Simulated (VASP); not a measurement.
The system is AlCl.

```xyz
2
Lattice="0.0000 2.8486 2.8486 2.8486 0.0000 2.8486 2.8486 2.8486 0.0000" Properties=species:S:1:pos:R:3 pbc="T T T"
Al    2.8486    2.8486    2.8486
Cl    0.0000    0.0000    0.0000
```

The cell was built by a generator and needn't be a form met in nature.

```yaml
Program: VASP 6.6.1
Task: relaxation of cell and atoms
Functional: PBE
Dispersion: D3(BJ)
Potentials_or_basis: VASP PAW PBE potentials, release 64 (Al, Cl)
Cutoff: 600 eV
k_mesh: 8 × 8 × 8
Occupations: fermi-dirac, width 0.05 eV
Spin: no spin polarisation
```

At the start: pressure 4.4 GPa; volume 23.12 Å³/atom.

Question: Where does the relaxation end?

Answer: Over 7 steps the energy falls by 139.8 meV/atom and the volume is 29.88 Å³/atom (+29.3 %); space group Fm-3m (No. 225, to 0.05 Å).

The path:
| step | energy change (eV) | largest force (eV/Å) | pressure (GPa) | volume (Å³) |
| --- | --- | --- | --- | --- |
| 1 | 0.0000 | 0.0000 | 4.38 | 46.23 |
| 2 | -0.1590 | 0.0000 | 6.19 | 50.59 |
| 3 | -0.2588 | 0.0000 | 3.00 | 57.69 |
| 4 | -0.0112 | 0.0000 | -3.73 | 73.83 |
| 5 | -0.2343 | 0.0000 | -2.78 | 63.60 |
| 6 | -0.2768 | 0.0000 | -1.08 | 60.56 |
| 7 | -0.2797 | 0.0000 | -0.02 | 59.77 |

Final structure:
```
Al Cl
1.0
     0.00000    3.10318    3.10318
     3.10318    0.00000    3.10318
     3.10318    3.10318    0.00000
Al Cl
1 1
Direct
  0.50000 0.50000 0.50000
  0.00000 0.00000 0.00000
```

Caveat: the volume moved by over 15 % at a fixed basis, so the end points are rough.

The PBE+D3(BJ) cell relaxation behind this (2 atoms in its input) took 70 s (wall time) on one MPI rank of Intel Xeon Platinum 8488C (Sapphire Rapids). The command was `mpirun -np 1 vasp_std > vasp.out`. The host was shared with other jobs.
